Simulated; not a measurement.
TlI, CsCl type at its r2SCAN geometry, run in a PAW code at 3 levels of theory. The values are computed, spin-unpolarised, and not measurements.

The HSE06 input:
```yaml
crystal:
  lattice:
    - [4.2441406693, 0.0, 0.0]
    - [0.0, 4.2441406693, 0.0]
    - [0.0, 0.0, 4.2441406693]
  atoms:
    - { symbol: Tl, position: [0.0, 0.0, 0.0] }
    - { symbol: I, position: [0.5, 0.5, 0.5] }
kpoints:
  mp_grid: { grid: [4, 4, 4] }
  band_path:
    path:
      - [0.0, 0.0, 0.0]
      - [0.0, 0.5, 0.0]
      - [0.5, 0.5, 0.0]
      - [0.5, 0.5, 0.5]
      - [0.169271, 0.171875, 0.171875]
    npoints: 1
hamiltonian:
  xc: hse06
scf:
  occupations: { method: fixed }
  n_extra_bands: 4
output:
  forces: true
  stress: true
  eigenvalues: true
```

Main results, then, where recorded, the levels near the gap in eV from the Fermi energy (columns number the bands from 0), one row a point of the path (Γ, X, M, R, (0.169, 0.172, 0.172)):
```
Crystal: 2 atoms, lattice volume = 76.449 Å³
Symmetry: 48 space group operations
Space group: Pm-3m (ITA 221)
```
```
Basis set: ecut = 420 eV, 1503 PW (Γ)
k-points: 10 of 64
Exchange kernel: α = 0.2500, screened, ω = 0.2079 Å⁻¹, Wigner–Seitz truncation, v(0) = 1039.3364 eV·Å³, q-mesh 4×4×4
hybrid outer 1: dexx = +5.088e-3 eV, tail = 1.11e-5 eV
hybrid outer 2: dexx = +2.288e-7 eV, tail = 8.27e-9 eV, Δε = 3.07e-3 eV
hybrid SCF converged: 2 outer / 9 inner (+2 warm-up)
Free energy (F): -18966.527782 eV
Fermi energy:    5.262579 eV
--- Stress (GPa, compression-positive) ---
        0.411239       0.000000       0.000000
        0.000000       0.411239       0.000000
        0.000000       0.000000       0.411239
  P = ⅓ Tr σ = 0.4112 GPa (4.112 kbar)
```
```tsv
band_12	band_13	band_14	band_15	band_16	band_17
-1.011	-1.011	-1.011	6.659	6.659	7.404
-0.414	-0.414	0.000	2.678	5.605	5.605
-2.879	-2.879	-0.244	5.607	5.607	7.005
-1.867	-1.867	-1.867	2.414	2.414	2.414
-1.452	-1.436	0.040	5.034	5.799	5.807
```

The HSE06 gap is indirect, 2.37 eV (k = (0.169, 0.172, 0.172) to R), below the direct gap of 2.68 eV at X.

Problem. In the first input these blocks are replaced (the band path and keys that only write files left aside):
```yaml
hamiltonian:
  xc: pbe0
```
What comes out?

Solution.
```
Basis set: ecut = 420 eV, 1503 PW (Γ)
k-points: 10 of 64
hybrid outer 1: dexx = +8.011e-3 eV, tail = 1.84e-5 eV
hybrid outer 2: dexx = +2.846e-7 eV, tail = 8.25e-9 eV, Δε = 3.86e-3 eV
hybrid SCF converged: 2 outer / 9 inner (+2 warm-up)
Free energy (F): -18962.662876 eV
Fermi energy:    4.930199 eV
--- Stress (GPa, compression-positive) ---
        0.353082       0.000000       0.000000
        0.000000       0.353082       0.000000
        0.000000       0.000000       0.353082
  P = ⅓ Tr σ = 0.3531 GPa (3.531 kbar)
```
```tsv
band_12	band_13	band_14	band_15	band_16	band_17
-1.060	-1.060	-1.060	7.321	7.321	8.112
-0.440	-0.440	0.000	3.301	6.276	6.276
-2.967	-2.967	-0.272	6.303	6.303	7.708
-1.915	-1.915	-1.915	3.050	3.050	3.050
-1.508	-1.492	0.042	5.687	6.487	6.495
```
PBE0 gives an indirect gap of 3.01 eV, from k = (0.169, 0.172, 0.172) to R; the least direct gap is 3.30 eV at X. The mean stress, +0.4 GPa, is small, and the program warns that its thresholds are loose for a hybrid's stress.

Problem. In the first input these blocks are replaced (the band path and keys that only write files left aside):
```yaml
hamiltonian:
  xc: r2scan0
```
What comes out?

Solution.
```
Basis set: ecut = 500 eV, 1935 PW (Γ)
k-points: 10 of 64
hybrid outer 1: dexx = +4.108e-3 eV, tail = 1.54e-5 eV
hybrid outer 2: dexx = +1.885e-7 eV, tail = 2.58e-8 eV, Δε = 4.62e-3 eV
hybrid SCF converged: 2 outer / 8 inner (+3 warm-up)
Free energy (F): -18985.590377 eV
Fermi energy:    4.735820 eV
--- Stress (GPa, compression-positive) ---
        0.113605       0.000000       0.000000
        0.000000       0.113605       0.000000
        0.000000       0.000000       0.113605
  P = ⅓ Tr σ = 0.1136 GPa (1.136 kbar)
```
```tsv
band_12	band_13	band_14	band_15	band_16	band_17
-1.052	-1.052	-1.052	7.661	7.661	8.429
-0.437	-0.437	0.000	3.605	6.569	6.569
-2.963	-2.963	-0.269	6.570	6.570	8.014
-1.926	-1.926	-1.926	3.293	3.293	3.293
-1.499	-1.483	0.044	6.007	6.773	6.781
```
r2SCAN0 gives an indirect gap of 3.25 eV, from k = (0.169, 0.172, 0.172) to R; the least direct gap is 3.60 eV at X. The mean stress, +0.1 GPa, is small, and the program warns that its thresholds are loose for a hybrid's stress.

Totals of different functionals can't be compared.

Spin-orbit coupling is left out; in compounds of Pb, Bi, Tl or Hg it can lower a gap by up to about 1 eV, split its edges or invert the bands.

The meshes of the hybrids are coarse, so their gaps aren't converged to the digits shown.

Wall times with 2 atoms in the input: PBE band structure, 8.7 s; r2SCAN relaxation, 36 s; PBE relaxation, 37 s; r2SCAN0 single point, 1.8 min; HSE06 single point, 2.9 min; PBE0 single point, 3 min. They ran on 2 threads of Intel Xeon at 2.5 GHz (Skylake/Cascade Lake). Launch command: `dft run input.yaml --threads 2 --pin off --max-ram 2211MiB --backend cpu --events-out ev --progress --plain --runs-dir out`. Each time covers all that its run computed. The hosts were shared, and the program was a development build.
